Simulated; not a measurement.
# Is this CrGe₃O₈ result the lowest state?

The cell (12 atoms) is CrGe₃O₈ as a small unrelaxed cell with one substitutional d or f atom. One Ge of COD entry 9006849 is replaced by Cr, with no charge compensation.

All numbers below come from a development build ahead of 0.2.0, DFT, PBE+U, PAW, plane waves, scalar-relativistic.

```yaml
crystal:
  lattice:
    - [4.3966, 0.0, 0.0]
    - [0.0, 4.3966, 0.0]
    - [0.0, 0.0, 5.7252]
  atoms:
    - { symbol: Ge, position: [0.0, 0.0, 0.0] }
    - { symbol: Ge, position: [0.0, 0.0, 0.5] }
    - { symbol: Ge, position: [0.5, 0.5, 0.25] }
    - { symbol: Cr, position: [0.5, 0.5, 0.75], spin: 3.0 }
    - { symbol: O, position: [0.3063, 0.3063, 0.0] }
    - { symbol: O, position: [0.3063, 0.3063, 0.5] }
    - { symbol: O, position: [0.1937, 0.8063, 0.25] }
    - { symbol: O, position: [0.1937, 0.8063, 0.75] }
    - { symbol: O, position: [0.6937, 0.6937, 0.0] }
    - { symbol: O, position: [0.6937, 0.6937, 0.5] }
    - { symbol: O, position: [0.8063, 0.1937, 0.25] }
    - { symbol: O, position: [0.8063, 0.1937, 0.75] }
  symmetry: { detect: false, time_reversal: true }
magnetization:
  spin_polarized: true
hamiltonian:
  xc: pbe
  pseudopotentials: { kind: paw }
  hubbard:
    sites:
      - { site: 3, l: d, u_eff: 3.7, starting_ns: [{ spin: up, occupation_matrix: s3up }, { spin: down, occupation_matrix: s3down }] }
    occupation_matrices:
      s3up:
        matrix:
          - [0.999999, 0.0, 0.0, 0.0, 0.0]
          - [0.0, 1.0e-06, 0.0, 0.0, 0.0]
          - [0.0, 0.0, 1.0e-06, 0.0, 0.0]
          - [0.0, 0.0, 0.0, 0.999999, 0.0]
          - [0.0, 0.0, 0.0, 0.0, 0.999999]
      s3down:
        matrix:
          - [1.0e-06, 0.0, 0.0, 0.0, 0.0]
          - [0.0, 1.0e-06, 0.0, 0.0, 0.0]
          - [0.0, 0.0, 1.0e-06, 0.0, 0.0]
          - [0.0, 0.0, 0.0, 1.0e-06, 0.0]
          - [0.0, 0.0, 0.0, 0.0, 1.0e-06]
basis:
  ecutwfc: 420
kpoints:
  mp_grid: { grid: [3, 3, 2] }
scf:
  occupations: { method: gaussian, width: 0.05 }
  lower_state_search: "off"
  max_iter: 200
output:
  forces: true
  stress: true
```

Time: 14 s on 4 threads of Arm Neoverse N1 (shared host), peak memory 0.56 GiB.

The end of the output:

```
SCF converged after 17 iterations
Magnetization: 2.0000 μB (53.0000 up, 51.0000 down)
Absolute magnetization: 2.5173 μB (∫|ρ↑−ρ↓|, with the PAW one-centre terms)
Spin contamination: 0.0821 ħ² per cell (⟨S²⟩ above its minimum at these occupations)
Per-site moments (μB) at R_I (Å): [(0.0030, 0.7716), (0.0030, 0.7716), (0.0088, 0.7716), (1.7487, 0.7716), (-0.0427, 0.7716), (-0.0427, 0.7716), (-0.0060, 0.7716), (-0.0053, 0.7716), (-0.0427, 0.7716), (-0.0427, 0.7716), (-0.0060, 0.7716), (-0.0053, 0.7716)]
Free energy (F): -20798.651488 eV
Harris-Foulkes:  -20798.651488 eV  (|F-HF|=9.50e-9)
Internal energy: -20798.651438 eV  (E = F + TS)
E sigma→0 (E₀):  -20798.651463 eV
Entropy (-TS):   -0.000050 eV (-0.004 meV/atom)
Fermi energy:    10.708403 eV
--- Specified on-site occupations, and those of the state reported ---
  electrons in the specified blocks: 3.0000 specified, 4.2014 found
  site 3 (l=d) ↑: largest change of an orbital's occupation 0.5997; electrons 3.0000 specified, 3.1561 found; spectral distance 0.8219
  site 3 (l=d) ↓: largest change of an orbital's occupation 0.3256; electrons 0.0000 specified, 1.0453 found; spectral distance 0.5184
--- Forces (eV/Å), atoms counted from 1 ---
  atom   1  Ge     0.00000674     0.00000669    -0.37113481
  atom   2  Ge    -0.00000752    -0.00000743     0.37113480
  atom   3  Ge     0.00000040     0.00000040    -0.00000142
  atom   4  Cr    -0.00000005    -0.00000014     0.00000023
  atom   5  O     -0.19213234    -0.19213234     0.34213299
  atom   6  O     -0.19211943    -0.19211942    -0.34210794
  atom   7  O      0.20595000    -0.20595002    -0.00000009
  atom   8  O     -0.14781717     0.14781713     0.00000028
  atom   9  O      0.19212007     0.19212006     0.34210981
  atom  10  O      0.19213259     0.19213260    -0.34213292
  atom  11  O     -0.20595002     0.20595000    -0.00000029
  atom  12  O      0.14781714    -0.14781719     0.00000036
--- Stress (GPa, compression-positive) ---
       14.032146      -1.132188      -0.000064
       -1.132188      14.032146      -0.000063
       -0.000063      -0.000062      18.267736
  P = ⅓ Tr σ = 15.4440 GPa (154.440 kbar)
```

The mesh is coarse, so energy differences (and at times their sign) aren't converged.

A static U favours moments and orbital order; the result depends on U and need not be the measured state. With one magnetic atom in the cell its copies can only be parallel; orders in a larger cell may lie lower.

Site moments are taken inside atomic spheres and don't add up to the total.

Eigenvalues of the Hubbard occupation matrices: Cr4 up 0.40 0.40 0.40 0.98 0.98, down 0.07 0.14 0.18 0.32 0.33.

Problem. The run converged. Is this the lowest state of the cell, and if not, what lies lower and how is it reached?

Solution. No, on this mesh. A state 13.6 meV/atom (0.163 eV per cell) lower exists in this cell: spin-polarised, site moments Cr4 1.73, O5 -0.02, O6 -0.02, O7 0.00, O8 -0.04, O9 -0.02, O10 -0.02, O11 0.00, O12 -0.04 μB, total 2.00 μB per cell, a gap of 0.54 eV on the k-mesh. It was reached from: usual moment, default search for lower states [Cr4 3.00 μB]; the moments in brackets, symmetry off, default search [Cr4 1.50 μB]. Its occupation eigenvalues are Cr4 up 0.39 0.39 0.41 0.98 0.98, down 0.07 0.15 0.19 0.32 0.33. The wrong state matters: forces differ by up to 0.55 eV/Å (largest force 0.64 there, 0.44 eV/Å here). Only collinear orders within this cell were tried; the true ground state may need a larger cell.
